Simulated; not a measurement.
# Se on Al(111): change of the work function, part 3 of 5

Aim: the work function of Al(111) at several coverages of Se (fcc site), and the dipole that each adsorbate carries.

Plane-wave DFT, RPBE, built-in PAW.

So far, work function, upper face (eV): step 2 (the clean slab) 3.97; step 3 (37 atoms, coverage 0.111 ML, cell 3x3) 4.15.

## 4. The covered slab, k-mesh 6×6×1, coverage 0.25 ML

System of this step: Se/Al(111). The cell holds 17 atoms: 16 Al and 1 Se. Its edges and angles: a = 5.728 Å, b = 5.728 Å, c = 26.933 Å, α = 90.0°, β = 90.0°, γ = 60.0°. Vacuum lies along c.

Another coverage, to see how the dipoles act on each other as their distance changes.

input.yaml reads:

```yaml
crystal:
  lattice:
    - [5.7275649276, 0.0, 0.0]
    - [2.8637824638, 4.9602167292, 0.0]
    - [0.0, 0.0, 26.9331166961]
  atoms:
    - { symbol: Al, position: [0.0, 0.0, 0.3341611037] }
    - { symbol: Al, position: [0.1666666667, 0.1666666667, 0.4209787051] }
    - { symbol: Al, position: [0.3333333333, 0.3333333333, 0.5069880807] }
    - { symbol: Al, position: [0.0, 0.0, 0.5947130414] }
    - { symbol: Al, position: [0.0, 0.5, 0.3341611037] }
    - { symbol: Al, position: [0.1666666667, 0.6666666667, 0.4209787051] }
    - { symbol: Al, position: [0.3333333333, 0.8333333333, 0.5069880807] }
    - { symbol: Al, position: [0.0, 0.5, 0.5947130414] }
    - { symbol: Al, position: [0.5, 0.0, 0.3341611037] }
    - { symbol: Al, position: [0.6666666667, 0.1666666667, 0.4209787051] }
    - { symbol: Al, position: [0.8333333333, 0.3333333333, 0.5069880807] }
    - { symbol: Al, position: [0.5, 0.0, 0.5947130414] }
    - { symbol: Al, position: [0.5, 0.5, 0.3341611037] }
    - { symbol: Al, position: [0.6666666667, 0.6666666667, 0.4209787051] }
    - { symbol: Al, position: [0.8333333333, 0.8333333333, 0.5069880807] }
    - { symbol: Al, position: [0.5, 0.5, 0.5947130414] }
    - { symbol: Se, position: [0.1666666667, 0.1666666667, 0.6658388963] }
kpoints:
  mp_grid: { grid: [6, 6, 1] }
hamiltonian:
  xc: rpbe
scf:
  occupations: { method: fermi_dirac, width: 0.1 }
  convergence: { dr2_threshold: 1.0e-08 }
efield:
  axis: 3
  dipole_correction: true
  ramp_position: 0.97
  ramp_width: 0.06
relax:
  f_tol: 0.02
  max_steps: 60
  constraints: [{ sites: [0, 1, 4, 5, 8, 9, 12, 13] }]
output:
  bader: true
  dos: { projected: true, e_range: [-8, 4] }
  write_potential: true
  write_density: true
  volumetric_format: npy
  elf: true
```

The run is started by

```bash
$ dft run input.yaml --threads 4 --pin off --max-ram 6144MiB --backend cpu --events-out ev --progress --plain --runs-dir out
```

Numbers of over 12 decimals in the logs are rounded to 6 here.

Log:

```text
[...]
Crystal: 17 atoms, lattice volume = 765.169 Å³
Basis set: ecut = 420 eV, 15067 PW (Γ), exchange–correlation on 80×80×384 points (8 copies of the dense FFT grid, shifted against one another)
Bands: 49, of which v1, the nominal top of the filled ones, is band 32 counted from 1 (31 counted from 0)
Symmetry: 6 space group operations
[...]
k-points: 7 of 36 (time reversal used)
[...]
SCF iter   1: F=—  HF=-14121.213762 eV  |F-HF|=—  |Δ(HF+E_count)|=         —  Δρ=1.95e-3  dr2=2.84e-1  ethr=1.77e-3  p=-0.114 e·Å  D=-2.71e-2 V/Å  ΔV_dip=0.73 eV  dr2_dipole=5.53e-2  V_vac-E_F(+/−)=4.59/3.86 eV  ⟨swp⟩=14.6  Hψ=2254  notcnv=0  defer=4
[...]
SCF iter   8: F=-14121.192078 eV  HF=-14121.192078 eV  |F-HF|=8.59e-9  |Δ(HF+E_count)|=   1.20e-7  Δρ=5.07e-7  dr2=4.20e-9  ethr=1.56e-11  p=-0.069 e·Å  D=-1.64e-2 V/Å  ΔV_dip=0.44 eV  dr2_dipole=2.30e-11  V_vac-E_F(+/−)=4.40/3.96 eV  ⟨swp⟩=23.9  Hψ=2850  notcnv=0
SCF 1 converged in 8 iterations: F = -14121.192078 eV  dr2 = 4.20e-9
[...]
relax step   1: F+E_penalty+E_count = -14121.19207804 eV  Δ(F+E_penalty+E_count) = +0.000e0 eV  max|allowed force component| = 4.886e-1 eV/Å  Δτ_max = 0.0000 Å  (8 SCF iters, accepted)
[...]
SCF iter   1: F=—  HF=-14121.326838 eV  |F-HF|=—  |Δ(HF+E_count)|=         —  Δρ=2.06e-3  dr2=1.07e-1  ethr=1.25e-4  p=-0.069 e·Å  D=-1.64e-2 V/Å  ΔV_dip=0.44 eV  dr2_dipole=8.40e-3  V_vac-E_F(+/−)=4.42/3.98 eV  ⟨swp⟩=2.0  Hψ=1503  notcnv=0  defer=13
[...]
eigensolver tolerance schedule calibrated: the retry pair's looser diagonalisation under-reported the residual by θ = 0.26 (0.18/decade); ethr = c·dr2/N_el runs at the constant in force after the calibration composes with the one it found (an armed cap, an earlier calibration), c = 3.0e-2
[...]
SCF iter   2: F=—  HF=-14121.310375 eV  |F-HF|=—  |Δ(HF+E_count)|=   1.65e-2  Δρ=1.08e-3  dr2=2.29e-2  ethr=4.97e-5  p=-0.073 e·Å  D=-1.73e-2 V/Å  ΔV_dip=0.47 eV  dr2_dipole=4.55e-4  V_vac-E_F(+/−)=4.42/3.96 eV  ⟨swp⟩=3.1  Hψ=710  notcnv=0  defer=13
[...]
SCF iter   8: F=-14121.306703 eV  HF=-14121.306703 eV  |F-HF|=1.61e-8  |Δ(HF+E_count)|=   1.08e-7  Δρ=4.49e-7  dr2=2.31e-9  ethr=4.63e-12  p=-0.070 e·Å  D=-1.66e-2 V/Å  ΔV_dip=0.45 eV  dr2_dipole=5.18e-12  V_vac-E_F(+/−)=4.40/3.96 eV  ⟨swp⟩=18.0  Hψ=2483  notcnv=0
SCF 2 converged in 8 iterations: F = -14121.306703 eV  dr2 = 2.31e-9
relax step   2: F+E_penalty+E_count = -14121.30670253 eV  Δ(F+E_penalty+E_count) = -1.146e-1 eV  max|allowed force component| = 2.589e-1 eV/Å  Δτ_max = 0.1820 Å  (8 SCF iters, accepted)
SCF iter   1: F=—  HF=-14121.320458 eV  |F-HF|=—  |Δ(HF+E_count)|=         —  Δρ=5.04e-4  dr2=1.27e-2  ethr=6.65e-5  p=-0.070 e·Å  D=-1.66e-2 V/Å  ΔV_dip=0.45 eV  dr2_dipole=2.64e-3  V_vac-E_F(+/−)=4.40/3.95 eV  ⟨swp⟩=2.0  Hψ=750  notcnv=0  defer=13
[...]
SCF iter   7: F=-14121.318404 eV  HF=-14121.318404 eV  |F-HF|=1.37e-8  |Δ(HF+E_count)|=   1.17e-7  Δρ=4.79e-7  dr2=2.83e-9  ethr=1.56e-11  p=-0.063 e·Å  D=-1.50e-2 V/Å  ΔV_dip=0.40 eV  dr2_dipole=3.72e-10  V_vac-E_F(+/−)=4.37/3.96 eV  ⟨swp⟩=15.6  Hψ=2411  notcnv=0
SCF 3 converged in 7 iterations: F = -14121.318404 eV  dr2 = 2.83e-9
relax step   3: F+E_penalty+E_count = -14121.31840373 eV  Δ(F+E_penalty+E_count) = -1.170e-2 eV  max|allowed force component| = 2.441e-2 eV/Å  Δτ_max = 0.0417 Å  (7 SCF iters, accepted)
SCF iter   1: F=—  HF=-14121.318579 eV  |F-HF|=—  |Δ(HF+E_count)|=         —  Δρ=8.03e-5  dr2=2.35e-4  ethr=7.07e-6  p=-0.063 e·Å  D=-1.50e-2 V/Å  ΔV_dip=0.40 eV  dr2_dipole=1.39e-8  V_vac-E_F(+/−)=4.36/3.96 eV  ⟨swp⟩=2.0  Hψ=697  notcnv=0  defer=1
[...]
SCF iter   5: F=-14121.318561 eV  HF=-14121.318561 eV  |F-HF|=9.64e-9  |Δ(HF+E_count)|=   4.72e-8  Δρ=6.79e-7  dr2=7.64e-9  ethr=1.56e-11  p=-0.063 e·Å  D=-1.48e-2 V/Å  ΔV_dip=0.40 eV  dr2_dipole=3.68e-11  V_vac-E_F(+/−)=4.36/3.96 eV  ⟨swp⟩=12.6  Hψ=2405  notcnv=0
SCF 4 converged in 5 iterations: F = -14121.318561 eV  dr2 = 7.64e-9
relax step   4: F+E_penalty+E_count = -14121.31856062 eV  Δ(F+E_penalty+E_count) = -1.569e-4 eV  max|allowed force component| = 1.557e-3 eV/Å  Δτ_max = 0.0053 Å  (5 SCF iters, accepted)
[...]
WARN: The output density's exchange-correlation potential varies sharply where the density is thin. Do not read a vacuum level from v_tot or v_xc, or from such a field of the output density. On a cell that repeats whose density bears no net charge and no dipole along the vacuum's axis use v_es (v_loc + v_h of the components); under efield.dipole_correction with no amplitude use v_es + v_field, which holds any externa [...]
SCF converged after 5 iterations
Free energy (F): -14121.318561 eV
[...]
Internal energy: -14121.085409 eV  (E = F + TS)
E sigma→0 (E₀):  -14121.201985 eV
Entropy (-TS):   -0.233152 eV (-13.715 meV/atom)
Fermi energy:    0.500621 eV
Dipole field:    D = -0.014837 V/Å  (p = -0.062741 e·Å, saw-weighted, corrected)
Work function:   Φ+ = 4.3630 eV   Φ− = 3.9634 eV
[...]
--- Forces (eV/Å), atoms counted from 1 ---
  atom   1  Al    -0.09191204    -0.05306544    -0.05070426
  atom   2  Al    -0.00000000     0.00000000     0.23710038
  atom   3  Al    -0.00126801    -0.00073209     0.00037284
  atom   4  Al    -0.00134864    -0.00077864    -0.00050834
  atom   5  Al    -0.00000000     0.10613089    -0.05070426
  atom   6  Al     0.08794059    -0.05077252     0.01235944
  atom   7  Al     0.00000000     0.00146417     0.00037284
  atom   8  Al     0.00000000     0.00155728    -0.00050834
  atom   9  Al     0.09191204    -0.05306544    -0.05070426
  atom  10  Al    -0.00000000     0.10154505     0.01235944
  atom  11  Al     0.00126801    -0.00073209     0.00037284
  atom  12  Al     0.00134864    -0.00077864    -0.00050834
  atom  13  Al    -0.00000000     0.00000000    -0.12110618
  atom  14  Al    -0.08794059    -0.05077252     0.01235944
  atom  15  Al    -0.00000000     0.00000000     0.00010631
  atom  16  Al    -0.00000000     0.00000000    -0.00051770
  atom  17  Se     0.00000000    -0.00000000    -0.00016772
  max |Σ_I F_I| component: 2.59e-5 eV/Å
--- Band table (eV; the first three rows and the last of 7) ---
  k-point 0: bands = [... 28 lower, -1.6260, -1.0362, -1.0362, -0.5122, 0.1470, 0.4056, 0.5136, 0.5136, ... 13 higher]
  k-point 1: bands = [... 28 lower, -1.2049, -0.6502, -0.6429, -0.2609, 0.1595, 0.3848, 0.4076, 0.8248, ... 13 higher]
  k-point 2: bands = [... 28 lower, -0.3979, -0.1268, 0.1072, 0.5774, 0.7874, 0.8688, 1.0703, 1.3591, ... 13 higher]
  k-point 6: bands = [... 28 lower, -0.4724, -0.4452, 0.0116, 1.0029, 1.0559, 1.9183, 1.9618, 2.3428, ... 13 higher]
--- Relaxed structure (4 steps of the walk, 4 accepted, 0 SCFs on fresh bases) ---
  F+E_penalty+E_count = -14121.31856062 eV   max|allowed force component| = 1.557e-3 eV/Å
  atoms:
[...]
- { symbol: Al, position: [0.166667, 0.166667, 0.4209787051] }
    - { symbol: Al, position: [0.330822, 0.330822, 0.508310] }
    - { symbol: Al, position: [-0.00727835, -0.00727835, 0.596117] }
    - { symbol: Al, position: [-5.551115123125783e-17, 0.5, 0.3341611037] }
    - { symbol: Al, position: [0.166667, 0.666667, 0.4209787051] }
    - { symbol: Al, position: [0.330822, 0.838355, 0.508310] }
    - { symbol: Al, position: [-0.00727835, 0.514557, 0.596117] }
    - { symbol: Al, position: [0.500000, -1.795949010449182e-17, 0.3341611037] }
    - { symbol: Al, position: [0.666667, 0.166667, 0.4209787051] }
    - { symbol: Al, position: [0.838355, 0.330822, 0.508310] }
    - { symbol: Al, position: [0.514557, -0.00727835, 0.596117] }
    - { symbol: Al, position: [0.500000, 0.5, 0.3341611037] }
    - { symbol: Al, position: [0.666667, 0.666667, 0.4209787051] }
    - { symbol: Al, position: [0.833333, 0.833333, 0.503960] }
    - { symbol: Al, position: [0.500000, 0.5, 0.589702] }
    - { symbol: Se, position: [0.166667, 0.166667, 0.664071] }
--- Bader charges: 17 sites ---
  site symbol  charge [e]  shift [e]
     0     Al      0.0301     0.0000
     1     Al      0.0263     0.0000
     2     Al      0.0034     0.0002
     3     Al      0.5307     0.0002
     4     Al      0.0301     0.0000
     5     Al     -0.0304     0.0000
     6     Al      0.0034     0.0002
     7     Al      0.5307     0.0002
     8     Al      0.0301     0.0000
     9     Al     -0.0304     0.0000
    10     Al      0.0034     0.0002
    11     Al      0.5307     0.0002
    12     Al      0.0245     0.0000
    13     Al     -0.0304     0.0000
    14     Al     -0.1007     0.0000
    15     Al     -0.1148     0.0007
    16     Se     -1.4367     0.0005
  estimated error of the sums over rays = 5.0e-4 e
```

Run time: 56 s. Hardware: 4 threads of Arm Neoverse V2, shared host; peak memory 1.3 GiB; 3.7 min of CPU time.

The steps of the relaxation:

```tsv
step	energy less that of the first step (eV)	largest force component (eV/Å)
1	0.0000	0.4886
2	-0.1146	0.2589
3	-0.1263	0.0244
4	-0.1265	0.0016
```

The run keeps the 6 symmetry operations that it works with, so distortions that break them were not tested.

The atoms that moved most (Å):

```tsv
atom	dx	dy	dz	length
Al16	0.000	0.000	-0.135	0.135
Al15	0.000	0.000	-0.082	0.082
Al8	0.000	0.072	0.038	0.082
Al4	-0.063	-0.036	0.038	0.082
Al12	0.063	-0.036	0.038	0.082
Se17	0.000	0.000	-0.048	0.048
Al7	0.000	0.025	0.036	0.043
Al3	-0.022	-0.012	0.036	0.043
```

The relaxed structure:

```
Al Se
1.0
     5.72756    0.00000    0.00000
     2.86378    4.96022    0.00000
     0.00000    0.00000   26.93312
Al Se
16 1
Direct
  0.00000 0.00000 0.33416
  0.16667 0.16667 0.42098
  0.33082 0.33082 0.50831
  0.99272 0.99272 0.59612
  0.00000 0.50000 0.33416
  0.16667 0.66667 0.42098
  0.33082 0.83836 0.50831
  0.99272 0.51456 0.59612
  0.50000 0.00000 0.33416
  0.66667 0.16667 0.42098
  0.83836 0.33082 0.50831
  0.51456 0.99272 0.59612
  0.50000 0.50000 0.33416
  0.66667 0.66667 0.42098
  0.83333 0.83333 0.50396
  0.50000 0.50000 0.58970
  0.16667 0.16667 0.66407
```

Numbers from this step:

```
energy at zero smearing        : -14121.2020 eV
work function, upper face      : 4.363 eV
work function, lower face      : 3.963 eV
dipole along the normal        : -0.06274 e·Å
step between the vacuum levels : 0.3996 eV
```

The density of states has structure finer than the step of the table below, so its rows give means over 0.25 eV, whole bins alone (the curve runs from -8 to 1.98 eV). Peaks (eV: height): -4.930: 12.1, -4.840: 14.8, -4.240: 19.0, -3.940: 14.2, -3.670: 19.9, -2.830: 19.9, -1.020: 20.2.

The density of states by energy, zero at the Fermi level; means over each step:

```tsv
energy (eV)	density of states (states/eV a cell)
-7.75	5.35
-7.50	4.42
-7.25	3.45
-7.00	2.91
-6.75	2.71
-6.50	5.77
-6.25	4.93
-6.00	4.98
-5.75	3.40
-5.50	4.43
-5.25	6.40
-5.00	7.54
-4.75	6.68
-4.50	3.69
-4.25	6.91
-4.00	7.63
-3.75	7.08
-3.50	5.33
-3.25	5.73
-3.00	6.15
-2.75	8.47
-2.50	5.32
-2.25	8.01
-2.00	7.76
-1.75	5.56
-1.50	5.00
-1.25	6.36
-1.00	7.91
-0.75	7.34
-0.50	5.55
-0.25	7.33
0.00	5.88
0.25	7.53
0.50	6.90
0.75	6.59
1.00	8.04
1.25	8.65
1.50	6.85
1.75	5.86
```

Projected DOS per atom over height of the atomic layer and energy from the Fermi level. Layers: Al4 Al4 Al4 Al4 Se from below.

Ten even steps from '0' (0.10 states/eV) to '9' (1.46 states/eV), each cell a mean:
```
21110
32221
22220
32221
22211
22111
22212
11112
21124
11115
22217
11118
21116
11129
01102
21125
11112
11111
11110
00000
01100
11110
```
Columns: height of the atomic layer (Å) from 9 to 17.9 (not evenly spaced); rows upwards: energy from the Fermi level (eV) from -7.96 to 1.95.

Valence density in the ca plane at fractional y = 0.167, with atoms of Al and Se within 0.2 Å of it. It is the smooth field of the valence electrons, not physical close to the nuclei.

Ten steps, logarithmic in the rise over the least value, from '0' (0 e/Å³) to '9' (27 e/Å³), each cell a mean:
```
11111111111111111111111111100000000000000000
11111111111111111111110000000000000000000000
11111111111111111111110000000000000000000000
11111100011111100011100000000000000000000000
11111000011111000001100000000000000000000000
11111100011111100011100000000000000000000000
11111110111111110011110000000000000000000000
11111111111111111111110000000000000000000000
11111111111111111111111110000000000000000000
11111111111111111111111122100000000000000000
11111110111111110001112344310000000000000000
11111100011111100000112588521000000000000000
11111000011111100000112699621000000000000000
11111100011111100000112467421000000000000000
11111111111111111111111223210000000000000000
```
Columns run along c (16.0 Å, from fractional 0.33 to 0.93 of the cell), rows up along a (5.7 Å). Atoms in or near the plane, at fractional coordinates: Al at (0.42, 0.17), Al at (0.42, 0.67), Se at (0.66, 0.17).

Electrostatic potential energy in the ca plane at fractional y = 0.167, with atoms of Al and Se within 0.2 Å of it. With pseudopotentials it is smooth inside the atoms' cores, unlike the true potential.

Ten even steps from '0' (-16 eV) to '9' (5 eV), each cell a mean:
```
12478776787620257752246777899999999999999999
12478766787631257752247899999999999999999999
44677521367754567764467899999999999999999999
77775101037777788877778999999999999999999999
88874045116888889888889999999999999999999999
77874023026887888887788999999999999999999999
56776200147765678875568999999999999999999999
23577654577642367753257899999999999999999999
11478877787620157742146888999999999999999999
23577654577632357763356644689999999999999999
66776200147765678876665100158999999999999999
77874023026877788887772033028999999999999999
88874045116888889988772044117999999999999999
77775101037776788887774011038999999999999999
44677521367753467765566311379999999999999999
```
Columns run along c (16.0 Å, from fractional 0.33 to 0.93 of the cell; values clipped at the 3rd and 97th percentile), rows up along a (5.7 Å). Atoms in or near the plane, at fractional coordinates: Al at (0.42, 0.17), Al at (0.42, 0.67), Se at (0.66, 0.17).

ELF in the ca plane at fractional y = 0.167, with atoms of Al and Se within 0.2 Å of it. It is the smooth field of the valence electrons, not physical close to the nuclei.

Values, 8 rows by 16 columns, each cell a mean:
```
0.56 0.49 0.59 0.50 0.49 0.57 0.62 0.44 0.52 0.59 0.34 0.06 0.00 0.00 0.00 0.00
0.62 0.55 0.38 0.53 0.59 0.48 0.50 0.66 0.28 0.10 0.05 0.01 0.00 0.00 0.00 0.00
0.56 0.55 0.12 0.44 0.58 0.35 0.35 0.72 0.35 0.02 0.00 0.00 0.00 0.00 0.00 0.00
0.61 0.56 0.35 0.53 0.59 0.48 0.49 0.67 0.28 0.08 0.04 0.01 0.00 0.00 0.00 0.00
0.56 0.49 0.59 0.50 0.50 0.56 0.62 0.45 0.50 0.55 0.32 0.05 0.00 0.00 0.00 0.00
0.62 0.54 0.38 0.52 0.60 0.52 0.45 0.46 0.71 0.78 0.64 0.14 0.01 0.00 0.00 0.00
0.56 0.53 0.13 0.44 0.62 0.41 0.26 0.40 0.53 0.55 0.73 0.18 0.01 0.00 0.00 0.00
0.62 0.54 0.35 0.52 0.61 0.51 0.43 0.45 0.71 0.77 0.65 0.14 0.01 0.00 0.00 0.00
```
Columns run along c (16.0 Å, from fractional 0.33 to 0.93 of the cell), rows up along a (5.7 Å). Atoms in or near the plane, at fractional coordinates: Al at (0.42, 0.17), Al at (0.42, 0.67), Se at (0.66, 0.17).

The relaxation took 4 steps and lowered the energy by 0.13 eV; the largest force on the free atoms ends at 0.0016 eV/Å.

By hand: a sheet of dipoles makes a step −p/(ε₀A) in the electron's potential. With e/ε₀ = 180.95 V·Å, p = -0.06274 e·Å and A = 28.41 Å², that is −180.95 × (-0.06274) / 28.41 = +0.400 eV, and the two vacuum levels of the run differ by +0.400 eV.

The covered face has 4.36 eV, +0.40 eV against the clean one; the bare back face has moved by -0.01 eV, a measure of how thin the slab is.

## 5. The covered slab, k-mesh 6×6×1, coverage 0.5 ML

System of this step: Se/Al(111). The cell holds 18 atoms: 16 Al and 2 Se. Cell: a = 5.728 Å, b = 5.728 Å, c = 26.933 Å, α = 90.0°, β = 90.0°, γ = 60.0°. Vacuum lies along c.

Another coverage, to see how the dipoles act on each other as their distance changes.

Edit input.yaml of step 4 so:

```diff
@@ -23,2 +23,3 @@
     - { symbol: Se, position: [0.1666666667, 0.1666666667, 0.6658388963] }
+    - { symbol: Se, position: [0.6666666667, 0.1666666667, 0.6658388963] }
 kpoints:
@@ -45,2 +46 @@
   volumetric_format: npy
-  elf: true
```

Log:

```text
[...]
Crystal: 18 atoms, lattice volume = 765.169 Å³
Basis set: ecut = 420 eV, 15067 PW (Γ), exchange–correlation on 80×80×384 points (8 copies of the dense FFT grid, shifted against one another)
Bands: 58, of which v1, the nominal top of the filled ones, is band 40 counted from 1 (39 counted from 0)
Symmetry: 4 space group operations
[...]
2     Al      0.0477     0.0000
     3     Al      0.5549     0.0004
     4     Al      0.0287     0.0000
     5     Al     -0.0110     0.0000
     6     Al     -0.0536     0.0000
     7     Al      0.4548     0.0004
[...]
14     Al     -0.0536     0.0000
    15     Al      0.4548     0.0004
    16     Se     -1.0495     0.0008
    17     Se     -1.0495     0.0008
  estimated error of the sums over rays = 5.2e-4 e
[key lines of the parts left out:]
SCF converged after 6 iterations
Free energy (F): -19596.698157 eV
Fermi energy:    0.897009 eV
Dipole field:    D = -0.014340 V/Å  (p = -0.060639 e·Å, saw-weighted, corrected)
Work function:   Φ+ = 4.3875 eV   Φ− = 4.0013 eV
```

It took 1.8 min on 4 threads; peak memory 1.6 GiB; 6.8 min of CPU time.

Step by step:

```tsv
step	energy less that of the first step (eV)	largest force component (eV/Å)
1	0.0000	0.9017
2	-0.2104	0.2135
3	-0.2342	0.1033
4	-0.2386	0.0329
5	-0.2389	0.0037
```

The run keeps the 4 symmetry operations that it works with, so distortions that break them were not tested.

The atoms that moved most (Å):

```tsv
atom	dx	dy	dz	length
Se18	0.000	0.225	0.059	0.232
Se17	0.000	0.225	0.059	0.232
Al8	0.000	0.082	-0.041	0.091
Al16	0.000	0.082	-0.041	0.091
Al11	0.000	-0.005	0.087	0.087
Al3	0.000	-0.005	0.087	0.087
Al4	0.000	-0.049	0.023	0.054
Al12	0.000	-0.049	0.023	0.054
```

Final coordinates:

```cif
data_structure
_symmetry_space_group_name_H-M 'P 1'
_symmetry_Int_Tables_number 1
_cell_length_a 5.7276
_cell_length_b 5.7276
_cell_length_c 26.9331
_cell_angle_alpha 90.000
_cell_angle_beta 90.000
_cell_angle_gamma 60.000
_cell_volume 765.17
loop_
_atom_site_label
_atom_site_type_symbol
_atom_site_fract_x
_atom_site_fract_y
_atom_site_fract_z
_atom_site_occupancy
Al1 Al 0.00000 0.00000 0.33416 1
Al2 Al 0.16667 0.16667 0.42098 1
Al3 Al 0.33383 0.33235 0.51020 1
Al4 Al 0.00494 0.99013 0.59556 1
Al5 Al 0.00000 0.50000 0.33416 1
Al6 Al 0.16667 0.66667 0.42098 1
Al7 Al 0.32984 0.84031 0.50556 1
Al8 Al 0.99174 0.51651 0.59321 1
Al9 Al 0.50000 0.00000 0.33416 1
Al10 Al 0.66667 0.16667 0.42098 1
Al11 Al 0.83383 0.33235 0.51020 1
Al12 Al 0.50494 0.99013 0.59556 1
Al13 Al 0.50000 0.50000 0.33416 1
Al14 Al 0.66667 0.66667 0.42098 1
Al15 Al 0.82984 0.84031 0.50556 1
Al16 Al 0.49174 0.51651 0.59321 1
Se17 Se 0.14403 0.21194 0.66803 1
Se18 Se 0.64403 0.21194 0.66803 1
```

The relaxation took 5 steps and lowered the energy by 0.24 eV; the largest force on the free atoms ends at 0.0037 eV/Å.

The covered face has 4.39 eV, +0.42 eV against the clean one; the bare back face has moved by +0.03 eV, a measure of how thin the slab is.

(Continued in part 4 of 5.)

[Logs are printed without paths, hosts, clocks, repeated set-up lines and the standing remarks that a program may print on its own settings, such as how far it seeks lower states.]

[Hosts, paths, dates, database ids (printed as entryN), source tags and the programs' standing remarks are cut or masked in the printed files.]

[Maps of the electrostatic potential energy from the program leave out the sawtooth potential of an applied field or a dipole correction, so their vacuum need not be flat; planar profiles and work functions include it.]

[The density of states shown here was stored with 400 of the rows of the run's finer table, so its peaks can read low, often by over a quarter, or be missed, and its means over a window can be off by a tenth or more.]
